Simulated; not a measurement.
**Single run: BaS**

The command:

```bash
dft run input.yaml --threads 1 --pin off --max-ram 2560MiB --backend cpu --events-out ev --progress --plain --runs-dir out
```

Input:

```yaml
crystal:
  lattice:
    - [-0.00373912, 3.42637909, 3.43579265]
    - [3.3533003, 0.07190728, 3.36014726]
    - [3.31439765, 3.31183105, 0.11080892]
  atoms:
    - { symbol: Ba, position: [0.98772, 0.011357, 0.991677] }
    - { symbol: S, position: [0.494213, 0.494701, 0.518323] }
kpoints:
  mp_grid: { grid: [5, 5, 5], shift: [0.0, 0.0, 0.5] }
magnetization:
  spin_polarized: false
scf:
  occupations: { method: fermi_dirac }
  mixing: { algorithm: broyden, beta: 1.5, ndim: 1, preconditioner: none }
  max_iter: 50
hamiltonian:
  pseudopotentials: { kind: paw }
  xc: lda
basis:
  ecutwfc: 420
output:
  forces: true
  stress: true
  eigenvalues: true
```

Origin of the cell: a known structure type with other elements, at an estimated volume, so it need not be a known compound.

Output:

```
Error: invalid value for `scf.mixing.beta`: must be finite and in (0, 1]; got 1.5
```

Task: What went wrong?

Result: It holds mixing far too strong: `scf.mixing` typed as { algorithm: broyden, beta: 1.5, ndim: 1, preconditioner: none }. The program refused the input.

Time and hardware: the run behind this (2 atoms in its input) lasted 0.02 s of wall time on one thread (processor not recorded). The program was a development build.
